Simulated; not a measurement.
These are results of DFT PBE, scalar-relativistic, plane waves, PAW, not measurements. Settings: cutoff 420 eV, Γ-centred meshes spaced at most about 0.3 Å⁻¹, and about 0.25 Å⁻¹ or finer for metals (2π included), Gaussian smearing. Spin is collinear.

Each guess is relaxed in cell and atoms at zero pressure, on a coarse mesh first where it starts far from rest and then on a converged one. The steps can't lower the symmetry of the start, but it can rise. Energies are static (0 K, no zero-point motion).

Two unrelaxed guesses for TiGaC₄N₄:

Guess 1. (collinear spin from parallel moments)

Space group P-43m (No. 215). a = 5.884 Å, b = 5.884 Å, c = 5.884 Å, α = 90.00°, β = 90.00°, γ = 90.00°
```
atom  site  symmetry       x       y       z
  Ti    1b      -43m  0.5000  0.5000  0.5000
  Ga    1a      -43m  0.0000  0.0000  0.0000
   C    4e       .3m  0.1860  0.1860  0.1860
   N    4e       .3m  0.3008  0.3008  0.3008
```

Guess 2. (collinear spin from parallel moments)

Space group P-43m (No. 215). a = 5.881 Å, b = 5.881 Å, c = 5.881 Å, α = 90.00°, β = 90.00°, γ = 90.00°
| atom | site | symmetry | x | y | z |
| --- | --- | --- | --- | --- | --- |
| Ti | 1a | -43m | 0.0000 | 0.0000 | 0.0000 |
| Ga | 1b | -43m | 0.5000 | 0.5000 | 0.5000 |
| C | 4e | .3m | 0.1903 | 0.1903 | 0.1903 |
| N | 4e | .3m | 0.3051 | 0.3051 | 0.3051 |

Task: Do they relax into the same structure? If not, which is lower?

Result: No. Guess 1 ends lower, by 78 meV/atom. Guess 1: P-43m at 20.4 Å³/atom → P-43m at 21.3 Å³/atom; Guess 2: P-43m at 20.3 Å³/atom → P-43m at 21.6 Å³/atom. The shortest distance is 1.18 Å (C–N) in the end of guess 1 and 1.18 Å (C–N) in the end of guess 2. End of guess 1. Conventional cell: a = 5.970 Å. Ti is surrounded by 4 N at 2.03 Å; Ga is surrounded by 4 C at 1.96 Å; C has 1 N at 1.18 Å and 1 Ga at 1.96 Å; N is surrounded by 1 C at 1.18 Å and 1 Ti at 2.03 Å. End of guess 2. Conventional cell: a = 5.997 Å. Around Ti lie 4 C at 2.13 Å; Ga has 4 N at 1.88 Å; C has 1 N at 1.18 Å and 1 Ti at 2.13 Å; N has 1 C at 1.18 Å and 1 Ga at 1.88 Å.

Ends held by symmetry can be saddle points. Even the lowest of the cells shown lies +0.29 eV/atom against the elements. In such compounds of Ti a zero gap at this level may well be an artefact, since no Hubbard U is applied. The magnetic state reached may not be the lowest. Some types were kept out of the candidates beforehand, so the set may lack a known form.
